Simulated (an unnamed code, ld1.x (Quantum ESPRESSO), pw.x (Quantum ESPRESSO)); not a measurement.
## From atom to crystal: PAW potential for mercury (Hg)

```json
{
  "Element": "mercury (Hg)",
  "Generator": "ld1.x (Quantum ESPRESSO) 7.5",
  "Type": "PAW",
  "Functional": "PBE",
  "Relativity": "scalar-relativistic",
  "Frozen core": "[Xe] 4f14",
  "Valence charge": "12",
  "Reference configuration": "5d10 6s2 6p0",
  "Partial waves": "6s (bound): rcut 1.50, rcutus 1.95 bohr; 6s channel at 4.65 Ry: rcut 1.50, rcutus 1.95 bohr; 6p (bound, empty): rcut 2.20, rcutus 2.80 bohr; 6p channel at 1.9 Ry: rcut 2.20, rcutus 2.80 bohr; 5d (bound): rcut 1.95, rcutus 2.40 bohr; 5d channel at 2.8 Ry: rcut 1.95, rcutus 2.40 bohr",
  "Local potential": "all-electron potential smoothed inside 1.75 bohr (lloc = -1)",
  "Core correction": "Bessel-smoothed model core, default radius (core density twice the valence density)",
  "Augmentation charge": "PSQ, inside the norm-conserving radii"
}
```

Atomic tests: cutoffs needed: 18 Ry and 35 Ry (the cutoffs (Ry, on a coarse ladder) from which the occupation-weighted sum of valence levels, in a spherical-Bessel basis at the reference potential, stays within 10 and 1 mRy of its value at 400 Ry); ghost test: ghost state, extra bound levels that the all-electron valence spectrum of the same l lacks: s at -58.0 eV; a true bound ghost makes a file unfit for plane-wave use (spherical-Bessel basis up to 400 Ry, 20 bohr box); configuration tests: test run stopped at test 1 of 7 (negative rho).

Crystal test: bcc Hg in pw.x 7.5, no spin, 12³ k-points, Fermi–Dirac smearing 0.01 Ry, cutoffs 45/360 Ry. The reference is all-electron LAPW (unnamed code) with the same functional, mesh and smearing; V0 and B0 come from Birch–Murnaghan fits to the pressures at five volumes. Errors are pseudo minus all-electron; Δ is the rms difference of the E(V) curves that follow from these fits, minima aligned, over ±6 % about the mean V0. Mesh and smearing are coarse, so the numbers serve the comparison and aren't converged zero-temperature values; the lattice is a test structure that the element need not adopt.

```
V (Å³/atom)  P all-electron (GPa)  P pseudo (GPa)
     27.341                  0.77          -26.06
     28.061                  0.39          -25.25
     28.780                  0.10          -24.46
     29.500                 -0.11          -23.64
     30.219                 -0.27          -22.78
```

All-electron: a0 = 3.875 Å (V0 = 29.09 Å³/atom), B0 = 8.9 GPa.

Pseudopotential: mean pressure error (GPa): -24.61. The pressure does not cross zero within the volumes sampled, so no fit is given. This is a poor potential for the solid. The pseudo pressure rises with volume over the whole range, a mechanical instability. Note: ghost state, extra bound levels that the all-electron valence spectrum of the same l lacks: s at -58.0 eV. A true bound ghost makes a file unfit for plane-wave use. Atomic configuration tests: test run stopped at test 1 of 7 (negative rho).

Question: At the middle volume, how do free energy and pressure move when the wave cutoff is lowered (ecutrho held at 360 Ry)?

Answer:

```csv
cutoff (Ry),shift of F (meV/atom),shift of P (GPa)
20,+13245.4,-224.36
27,+2250.5,-63.63
36,+117.3,-5.94
```

The 8 pw.x runs together took about 3.3 min on one core of a shared server CPU.
